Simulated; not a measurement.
# ZrB (P1) in the unnamed code: convergence with smearing width

Aim: find how far smearing width must go before the results for ZrB settle, at PBE. This setting moves, with any that are tied to it; all else stays.

Program: the unnamed code. These are calculated values, not measurements. Logs are shortened: lines on timing, memory, paths and dates and some standing lists are left out, and cuts for length are marked.

### Step 1. The cell of the first run

The typed cell holds 2 atoms: a = 2.791 Å, b = 2.791 Å, c = 4.014 Å, α = 90.00°, β = 90.00°, γ = 90.70°.

The cell was built by a generator and needn't be a form met in nature.

The cell isn't the ideal one: atoms moved at random, drawn with an rms of 0.05 Å.

### Step 2. With smearing width 0.3 eV

input.yaml

```yaml
crystal:
  lattice:
    - [1.96143346, -1.98571627, 0.0]
    - [1.96143346, 1.98571627, 0.0]
    - [0.0, 0.0, 4.01394563]
  atoms:
    - { symbol: Zr, position: [0.017192, 0.00434, 0.496611] }
    - { symbol: B, position: [0.505392, 0.512229, 0.508632] }
hamiltonian:
  xc: pbe
  pseudopotentials: { kind: paw, source: jth }
kpoints:
  mp_grid: { grid: [7, 7, 5] }
scf:
  occupations: { method: gaussian, width: 0.3 }
output:
  forces: true
  stress: true
  eigenvalues: true
```

Potentials or basis: JTH PAW.

Launch:

```bash
dft run input.yaml --threads 2 --pin off --max-ram 5632MiB --backend cpu --events-out ev --progress --plain --runs-dir out
```

Run time: 8.6 s. Hardware: 2 threads of Arm Neoverse V2, shared host; peak memory 0.46 GiB.

Results:

| Item | Value |
| --- | --- |
| Free energy | -4330.3605 eV |
| Pressure | 76.5 GPa |
| Largest force | 1.314 eV/Å |
| Band gap on the k mesh | none (metal or under the smearing width) |

### Step 3. With smearing width 0.2 eV

input.yaml: that of step 2 with these lines changed.

```diff
@@ -14,3 +14,3 @@
 scf:
-  occupations: { method: gaussian, width: 0.3 }
+  occupations: { method: gaussian, width: 0.2 }
 output:
```

Potentials or basis: JTH PAW.

Launch:

```bash
dft run input.yaml --threads 2 --pin off --max-ram 5632MiB --backend cpu --events-out ev --progress --plain --runs-dir out
```

It took 8.7 s on 2 threads of Arm Neoverse V2, shared host; peak memory 0.46 GiB.

Results:

```yaml
Free_energy: -4330.3484 eV
Pressure: 76.4 GPa
Largest_force: 1.315 eV/Å
Band_gap_on_the_k_mesh: none (metal or under the smearing width)
```

### Step 4. With smearing width 0.15 eV

input.yaml: that of step 3 with these lines changed.

```diff
@@ -14,3 +14,3 @@
 scf:
-  occupations: { method: gaussian, width: 0.2 }
+  occupations: { method: gaussian, width: 0.15 }
 output:
```

Launch:

```bash
dft run input.yaml --threads 2 --pin off --max-ram 5632MiB --backend cpu --events-out ev --progress --plain --runs-dir out
```

Run time: 8.7 s. Hardware: 2 threads of Arm Neoverse V2, shared host; peak memory 0.46 GiB.

What came out:

| Item | Value |
| --- | --- |
| Free energy | -4330.3445 eV |
| Pressure | 76.3 GPa |
| Largest force | 1.314 eV/Å |
| Band gap on the k mesh | none (metal or under the smearing width) |

### Step 5. With smearing width 0.1 eV

input.yaml: that of step 4 with these lines changed.

```diff
@@ -14,3 +14,3 @@
 scf:
-  occupations: { method: gaussian, width: 0.15 }
+  occupations: { method: gaussian, width: 0.1 }
 output:
```

Launch:

```bash
dft run input.yaml --threads 2 --pin off --max-ram 5632MiB --backend cpu --events-out ev --progress --plain --runs-dir out
```

Wall time 8.9 s (2 threads of Arm Neoverse V2, shared host); peak memory 0.46 GiB.

What came out:

```yaml
Free_energy: -4330.3415 eV
Pressure: 76.1 GPa
Largest_force: 1.315 eV/Å
Band_gap_on_the_k_mesh: none (metal or under the smearing width)
```

### Step 6. With smearing width 0.05 eV

input.yaml: that of step 5 with these lines changed.

```diff
@@ -14,3 +14,3 @@
 scf:
-  occupations: { method: gaussian, width: 0.1 }
+  occupations: { method: gaussian, width: 0.05 }
 output:
```

Potentials or basis: JTH PAW.

Launch:

```bash
dft run input.yaml --threads 2 --pin off --max-ram 5632MiB --backend cpu --events-out ev --progress --plain --runs-dir out
```

Wall time 8.9 s (2 threads of Arm Neoverse V2, shared host); peak memory 0.46 GiB.

The run converged. Its results:

```yaml
Free_energy: -4330.3396 eV
Pressure: 76.0 GPa
Largest_force: 1.320 eV/Å
Band_gap_on_the_k_mesh: none (metal or under the smearing width)
```

### Step 7. With smearing width 0.025 eV

input.yaml: that of step 6 with these lines changed.

```diff
@@ -14,3 +14,3 @@
 scf:
-  occupations: { method: gaussian, width: 0.05 }
+  occupations: { method: gaussian, width: 0.025 }
 output:
```

Launch:

```bash
dft run input.yaml --threads 2 --pin off --max-ram 5632MiB --backend cpu --events-out ev --progress --plain --runs-dir out
```

Wall time 8.6 s (2 threads of Arm Neoverse V2, shared host); peak memory 0.46 GiB.

Results (log left out):

* Free energy: -4330.3390 eV
* Pressure: 76.0 GPa
* Largest force: 1.322 eV/Å
* Band gap on the k mesh: none (metal or under the smearing width)

### Step 8. With smearing width 0.01 eV

input.yaml: that of step 7 with these lines changed.

```diff
@@ -14,3 +14,3 @@
 scf:
-  occupations: { method: gaussian, width: 0.025 }
+  occupations: { method: gaussian, width: 0.01 }
 output:
```

Launch:

```bash
dft run input.yaml --threads 2 --pin off --max-ram 5632MiB --backend cpu --events-out ev --progress --plain --runs-dir out
```

Wall time 8.6 s (2 threads of Arm Neoverse V2, shared host); peak memory 0.46 GiB.

It converged, with:

```
Free energy            : -4330.3388 eV
Pressure               : 76.0 GPa
Largest force          : 1.322 eV/Å
Band gap on the k mesh : none (metal or under the smearing width)
```

### Step 9. With smearing width 0.005 eV

input.yaml: that of step 8 with these lines changed.

```diff
@@ -14,3 +14,3 @@
 scf:
-  occupations: { method: gaussian, width: 0.01 }
+  occupations: { method: gaussian, width: 0.005 }
 output:
```

Potentials or basis: JTH PAW.

Launch:

```bash
dft run input.yaml --threads 2 --pin off --max-ram 5632MiB --backend cpu --events-out ev --progress --plain --runs-dir out
```

Standard output:

```text
Warning: the checks of this Zr dataset prove no rule for summing its radial tables, as where they were carried onto another mesh than they were made on, and Gregory's rule is taken, under which a leading mesh point left out moves its sums only by what lay on the interval it spanned. That does not make them correct, and they differ from Quantum ESPRESSO's on this file; a re-export a fraction of a mesh step off can move them. hamiltonian.pseudopotentials.radial_quadrature: simpson_from_first_knot sums it by `pw.x`'s rule; on a PAW file no value gives `pw.x`'s numbers. What more to know: hamiltonian.pseudopotentials.radial_quadrature, in the input reference
Warning: the checks of this B dataset prove no rule for summing its radial tables, as where they were carried onto another mesh than they were made on, and Gregory's rule is taken, under which a leading mesh point left out moves its sums only by what lay on the interval it spanned. That does not make them correct, and they differ from Quantum ESPRESSO's on this file; a re-export a fraction of a mesh step off can move them. hamiltonian.pseudopotentials.radial_quadrature: simpson_from_first_knot sums it by `pw.x`'s rule; on a PAW file no value gives `pw.x`'s numbers. What more to know: hamiltonian.pseudopotentials.radial_quadrature, in the input reference
Warning: RAYON_NUM_THREADS=2 ignored (pool sized by the plan → 2); use --threads N
Engine: dft, aarch64-unknown-linux-gnu
Pseudopotentials: kind: paw
Pseudopotential: Zr, paw, valence charge 12, recommended cutoff 990 eV (normal), Zr.paw
Pseudopotential: B, paw, valence charge 3, recommended cutoff 630 eV (normal), B.paw
Functional definition: PBE
  parameter kappa = 0.804
  parameter beta = 0.06672455060314922
  exchange = pbe_x(kappa = kappa, mu = beta*pi^2/3)
  correlation = pbe_c(beta = beta)
Crystal: 2 atoms, lattice volume = 31.267 Å³
Basis set: ecut = 990 eV, 2205 PW (Γ), exchange–correlation on 60×60×90 points (8 copies of the dense FFT grid, shifted against one another)
Bands: 12, of which v1, the nominal top of the filled ones, is band 8 counted from 1 (7 counted from 0)
Symmetry: 1 space group operations
Space group: P1 (ITA 1), of the structure as read, at distance tolerance 3.2e-5 Å
k-points: 123 of 245 (time reversal used)
Non-local potential: Zr, projectors of the file, l = 0: 2, l = 1: 2, l = 2: 2
Non-local potential: B, projectors of the file, l = 0: 2, l = 1: 2
PAW form: soft (Blöchl's): semilocal exchange-correlation on the pseudo side does not see the compensation charge
PAW one-centre angular grid: Zr, 590 points (default); XC on 64 Gauss nodes
PAW one-centre angular grid: B, 110 points (default); XC on 64 Gauss nodes
Initial density: superposition of atomic densities (chi_scale 0.1, normalization cell, long waves kept (reshape's long-wave potential 0.00 eV rms))
[... 10 lines left out ...]
SCF iter   8: F=-4330.338680 eV  HF=-4330.338680 eV  |F-HF|=5.76e-9  |Δ(HF+E_count)|=   1.27e-7  Δρ=8.51e-6  dr2=9.25e-9  ethr=6.67e-10  ⟨swp⟩=11.0  Hψ=9823  notcnv=0
SCF 1 converged in 8 iterations: F = -4330.338680 eV  dr2 = 9.25e-9
SCF converged after 8 iterations
Free energy (F): -4330.338680 eV
Harris-Foulkes:  -4330.338680 eV  (|F-HF|=5.76e-9)
Internal energy: -4330.338608 eV  (E = F + TS)
E sigma→0 (E₀):  -4330.338644 eV
Entropy (-TS):   -0.000073 eV (-0.036 meV/atom)
Fermi energy:    11.461025 eV
--- Per-component energies (eV) ---
  E_band       = -99.487421
  E_kinetic    = 399.108191
  E_local      = -1266.002724  (includes V_loc(G=0)·N_el)
  E_nonlocal   = 374.085933
  E_hartree    = 372.428426
  E_xc         = -220.948484
  E_vxc        = -255.155125  (∫ρ·V_xc dr)
  E_paw        = -3023.871043  (= ΣΔE_a)
  E_vpaw       = -96.381484  (= ΣTr[D̂ρ^β])
  E_aug_tail   = -0.000002  (compensation charges beyond the density's cutoff)
  E_ewald      = -965.138904
  E_smearing   = -0.000073  (= −TS)
  E_closure    = 0.000000  (closes the sum)
  Σ components = -4330.338680   (vs F -4330.338680, Δ=0.00e0)
--- Forces (eV/Å), atoms counted from 1 ---
  atom   1  Zr    -0.25367569     1.23230912    -0.40638817
  atom   2  B      0.25369473    -1.23237746     0.40635882
  max |Σ_I F_I| component: 6.83e-5 eV/Å
--- Stress (GPa, compression-positive) ---
      115.123988       0.084509       0.062417
        0.084509     113.319488      -0.334758
        0.062417      -0.334757      -0.421027
  P = ⅓ Tr σ = 76.0075 GPa (760.075 kbar)
--- Band table (eV; the first three rows and the last of 123) ---
  k-point 0: bands = ["-36.0959", "-14.3771", "-13.6616", "-13.5772", "3.3569", "9.2813", "9.4579", "11.7558", "15.7358", "15.9961", "16.4075", "16.5389"]
  k-point 1: bands = ["-36.0949", "-14.4010", "-13.6607", "-13.5762", "3.4912", "9.2198", "9.3026", "12.3471", "15.7210", "15.9034", "16.3020", "16.5164"]
  k-point 2: bands = ["-36.0933", "-14.4393", "-13.6591", "-13.5747", "3.7207", "8.8522", "9.3372", "13.7622", "15.6774", "15.7472", "16.1596", "16.4971"]
  k-point 122: bands = ["-35.8017", "-15.4902", "-14.1004", "-13.7249", "6.5668", "7.9620", "8.4115", "11.4624", "12.6908", "15.2635", "19.2391", "19.6469"]
```

Wall time 8.6 s (2 threads of Arm Neoverse V2, shared host); peak memory 0.46 GiB.

What came out:

```yaml
Free_energy: -4330.3387 eV
Pressure: 76.0 GPa
Largest_force: 1.322 eV/Å
Band_gap_on_the_k_mesh: none (metal or under the smearing width)
```

### Step 10. Summary

| smearing width | energy less the tightest run, at zero smearing (meV/atom) | pressure (GPa) | largest force (eV/Å) | SCF cycles | CPU time (s) | peak memory (GiB) |
| --- | --- | --- | --- | --- | --- | --- |
| 0.3 eV | 0.60 | 76.54 | 1.314 | 8 | 17 | 0.46 |
| 0.2 eV | -0.37 | 76.39 | 1.315 | 8 | 17 | 0.46 |
| 0.15 eV | -0.38 | 76.25 | 1.314 | 8 | 17 | 0.46 |
| 0.1 eV | -0.19 | 76.13 | 1.315 | 9 | 18 | 0.46 |
| 0.05 eV | -0.13 | 76.00 | 1.320 | 8 | 18 | 0.46 |
| 0.025 eV | -0.07 | 75.96 | 1.322 | 8 | 17 | 0.46 |
| 0.01 eV | -0.02 | 76.00 | 1.322 | 8 | 17 | 0.46 |
| 0.005 eV | 0.00 | 76.01 | 1.322 | 8 | 17 | 0.46 |

Against the tightest run, the energy stays within 1 meV/atom from 0.3 eV on; the pressure stays within 0.1 GPa from 0.05 eV on; the largest force stays within 0.005 eV/Å from 0.05 eV on. Narrower smearing needs a denser k mesh, so at a fixed mesh the narrowest width isn't the most accurate. The tightest run that finished is the yardstick and may itself not be fully converged.
